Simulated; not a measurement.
# SnMo: from a trial structure to a relaxed crystal

Theory: DFT PBE, scalar-relativistic, plane waves, PAW.

SnMo was placed on the nickel arsenide structure type (P6_3/mmc, No. 194), with Sn in place of Ni, Mo in place of As, at a guessed volume.

The final relaxation ran on this input, with the default PAW datasets:

```yaml
crystal:
  lattice:
    - [3.153550887, 0.0, 0.0]
    - [-1.5767754435, 2.7310551803, 0.0]
    - [0.0, 0.0, 8.7818123101]
  atoms:
    - { symbol: Sn, position: [0.0, 0.0, 0.0] }
    - { symbol: Sn, position: [0.0, 0.0, 0.5] }
    - { symbol: Mo, position: [0.3333333333, 0.6666666667, 0.25] }
    - { symbol: Mo, position: [0.6666666667, 0.3333333333, 0.75] }
basis:
  ecutwfc: 420
kpoints:
  mp_grid: { grid: [18, 18, 6] }
hamiltonian:
  xc: pbe
scf:
  occupations: { method: gaussian, width: 0.1 }
output:
  forces: true
  stress: true
  eigenvalues: true
relax:
  adjacent_minimum: "off"
  f_tol: 0.01
  max_steps: 80
  cell: { stress_tol: 0.05 }
```

Launched as:

```bash
dft run input.yaml --threads 1 --pin off --max-ram 2560MiB --backend cpu --events-out ev --progress --plain --runs-dir out
```

Time: 110 s on 1 thread of Arm Neoverse V1, on a shared host, peak memory 0.56 GiB.

End of the output:

```
SCF converged after 7 iterations
Free energy (F): -21958.641564 eV
Harris-Foulkes:  -21958.641564 eV  (|F-HF|=3.64e-12)
Internal energy: -21958.617971 eV  (E = F + TS)
E sigma→0 (E₀):  -21958.629767 eV
Entropy (-TS):   -0.023593 eV (-5.898 meV/atom)
Fermi energy:    16.785439 eV
--- Per-component energies (eV) ---
  E_band       = -217.914632
  E_kinetic    = 1259.126761
  E_local      = -3007.034038  (includes V_loc(G=0)·N_el)
  E_nonlocal   = 225.180317
  E_hartree    = 1481.313968
  E_xc         = -1131.026985
  E_vxc        = -649.418468  (∫ρ·V_xc dr)
  E_paw        = -14681.721700  (= ΣΔE_a)
  E_vpaw       = -1008.397215  (= ΣTr[D̂ρ^β])
  E_aug_tail   = 0.000072  (compensation charges beyond the density's cutoff)
  E_ewald      = -6104.456366
  E_smearing   = -0.023593  (= −TS)
  E_closure    = 0.000000  (closes the sum)
  Σ components = -21958.641564   (vs F -21958.641564, Δ=0.00e0)
--- Forces (eV/Å), atoms counted from 1 ---
  atom   1  Sn     0.00000000     0.00000000     0.00000000
  atom   2  Sn     0.00000000     0.00000000     0.00000000
  atom   3  Mo     0.00000000     0.00000000     0.00000000
  atom   4  Mo     0.00000000     0.00000000     0.00000000
  max |Σ_I F_I| component: 1.85e-17 eV/Å
--- Stress (GPa, compression-positive) ---
        0.000168       0.000000       0.000000
        0.000000       0.000168       0.000000
        0.000000       0.000000       0.001153
  P = ⅓ Tr σ = 0.0005 GPa (0.005 kbar)
--- Relaxed structure (5 steps of the walk, 4 accepted, 1 SCFs on fresh bases) ---
  F+E_penalty+E_count = -21958.64156379 eV   max|allowed force component| = 6.939e-17 eV/Å   (the final SCF, on the basis selected at the relaxed cell)
  cell:  # Å, volume = 75.5798 Å³
    - [3.146068, 0.000000, 0.0]
    - [-1.573034, 2.724575, 0.0]
    - [0.0, 0.0, 8.817366]
  atoms:
    - { symbol: Sn, position: [0.000000, 0.000000, 0.000000] }
    - { symbol: Sn, position: [0.000000, 0.000000, 0.5] }
    - { symbol: Mo, position: [0.333333, 0.666667, 0.25] }
    - { symbol: Mo, position: [0.666667, 0.333333, 0.75] }
```

Absolute energies hang on the potentials; compare differences alone.

The result has space group P6_3/mmc (No. 194). Sn is coordinated by 6 Mo at 2.86 Å and 6 Sn at 3.15 Å; Mo is coordinated by 6 Sn at 2.86 Å and 6 Mo at 3.15 Å.

Against the elements it lies at 0.46 eV/atom. Formation energies are uncorrected and refer to the elements' standard structures at the same level.

The k mesh leaves about 4 meV/atom of noise in metals.

A structure relaxed within its symmetry needn't be a true minimum.